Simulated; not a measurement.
# Stability checks on a candidate for Li₃Hg₂

The structure comes from a generated guess, relaxed at this level; another structure or a mixture of phases may lie lower.

Method: DFT PBE, scalar-relativistic, plane waves, PAW. Cutoff 420 eV, Γ-centred 10×10×8 mesh (5-atom cell), Gaussian smearing of 0.10 eV, no spin polarisation.

```cif
data_structure
_symmetry_space_group_name_H-M 'P 1'
_symmetry_Int_Tables_number 1
_cell_length_a 5.0823
_cell_length_b 5.0823
_cell_length_c 6.5816
_cell_angle_alpha 129.626
_cell_angle_beta 129.626
_cell_angle_gamma 48.922
_cell_volume 91.43
loop_
_atom_site_label
_atom_site_type_symbol
_atom_site_fract_x
_atom_site_fract_y
_atom_site_fract_z
_atom_site_occupancy
Li1 Li 0.41495 0.41495 0.61179 1
Li2 Li 0.58505 0.58505 0.38821 1
Li3 Li 0.00000 0.00000 0.00000 1
Hg1 Hg 0.21440 0.21440 0.79402 1
Hg2 Hg 0.78560 0.78560 0.20598 1
```

Energies over the elements count from the elements' standard structures at the same level, with no fitted energy shifts. The references include crystalline Hg.

**Question.** These tests were run: energy against the elements; phonons at Γ. What do they show?

**Answer.**

| test | result |
| --- | --- |
| energy against the elements | −0.34 eV/atom |
| phonons at Γ | lowest optical mode 56 cm⁻¹ |

It fails none of these tests. Other phases of the system weren't compared here, so this isn't yet thermodynamic stability. Phonons away from Γ weren't computed.

Spin–orbit coupling, which can matter for Hg, is left out. The run for the phonons used a 10×10×8 k mesh and Fermi–Dirac smearing of 0.15 eV.

Wall-clock times, where recorded: PBE single point (5 atoms), 5.8 s; PBE cell relaxation (5 atoms), 3.8 min; PBE phonon run, 14 min. They ran on one thread of Intel Xeon Platinum 8259CL (Skylake/Cascade Lake). Launch command: `dft run input.yaml --threads 1 --pin off --max-ram 3072MiB --backend cpu --events-out ev --progress --plain --runs-dir out`. The times give a sense of scale, and aren't a controlled comparison. The hosts were shared, so the times are rough. The program was a development build.
